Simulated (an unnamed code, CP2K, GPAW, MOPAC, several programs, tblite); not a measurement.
What each method gives for AgI (rocksalt)

AgI built on the rocksalt prototype, relaxed with r2SCAN in the unnamed code, was computed with several methods. The symmetry is Fm-3m (No. 225, cubic); a = 6.125 Å in the conventional setting, 28.72 Å³ an atom. Ag is surrounded by 6 I at 3.06 Å; I is surrounded by 6 Ag at 3.06 Å. (Calculated; spin-unpolarised; the phase may be known or hypothetical.)

```xyz
2
Lattice="0.0000 3.0626 3.0626 3.0626 0.0000 3.0626 3.0626 3.0626 0.0000" Properties=species:S:1:pos:R:3 pbc="T T T"
Ag    0.0000    0.0000    0.0000
I     3.0626    3.0626    3.0626
```

Gaps and times are for a single point on this cell; volume and bulk modulus come from each method's own relaxation or energy curve at fixed shape. Times are rough, from shared hosts (Arm Neoverse V2), and each method has its own mesh and cell size. PM6 (MOPAC): levels, charges or heat of formation failed a check of plausibility, so no values are given. PM6 (MOPAC), PM7 (MOPAC), GFN1-xTB (tblite), GFN2-xTB (tblite) treat a cluster of cells at its zone centre, which samples few k points: where these miss a band edge, the gap comes out too large for that reason alone. Gaps from k meshes are read at a limited set of points (mesh, symmetry points, PBE's band edges), so each method's own least gap may be somewhat smaller. xTB and the PM methods were fitted mostly to molecules, and can miss a solid's gap by electronvolts. Minimal bases can be far off for gaps. GLLB-SC's gap includes the derivative discontinuity. d marks a direct gap, i an indirect one (no mark: not told apart), a dash a value that wasn't computed or didn't pass its checks.

| method | kind | gap (eV) | own volume (Å³/atom) | bulk modulus (GPa) | atoms computed | processor time |
| --- | --- | --- | --- | --- | --- | --- |
| light PBE (260 eV and a coarse mesh) | light plane-wave | 0.73 i | – | – | 2 | 0.83 s |
| PBE | semilocal | 0.68 i | 29.22 | 35 | 2 | 2.2 s |
| GFN1-xTB (tblite) | tight binding | 1.67 | 29.27 | 60 | 64 | |
| GFN2-xTB (tblite) | tight binding | 2.12 | 29.02 | 43 | 64 | |
| r2SCAN | semilocal | 1.19 i | 28.72 | 39 | 2 | 6 s |
| PBE/SZV (CP2K) | small basis | 1.22 i | – | – | 2 | |
| PBE/single zeta (GPAW) | small basis | 0.77 i | – | – | 2 | |
| GLLB-SC (GPAW) | model potential | 1.23 | – | – | 2 | |
| PBE/DZVP (CP2K) | small basis | 0.73 i | 29.86 | 34 | 2 | |
| PM7 (MOPAC) | semi-empirical | 6.88 | – | – | 64 | |
| PM6 (MOPAC) | semi-empirical | – | – | – | 64 | |

Against r2SCAN (1.19 eV) and with closed or daggered gaps left aside, the nearest gap at the points sampled is that of PBE/SZV (CP2K) (+0.03 eV) and the farthest that of PM7 (MOPAC) (+5.69 eV). r2SCAN is only a yardstick of convenience: semilocal gaps usually lie below measured ones, which GLLB-SC and hybrids aim to mend.

Volumes against r2SCAN's: PBE +1.7 %, GFN1-xTB (tblite) +1.9 %, GFN2-xTB (tblite) +1.0 %, PBE/DZVP (CP2K) +3.9 %.

No spin-orbit coupling is included; it can move band edges with weight on the heavy atoms by tenths of an eV.
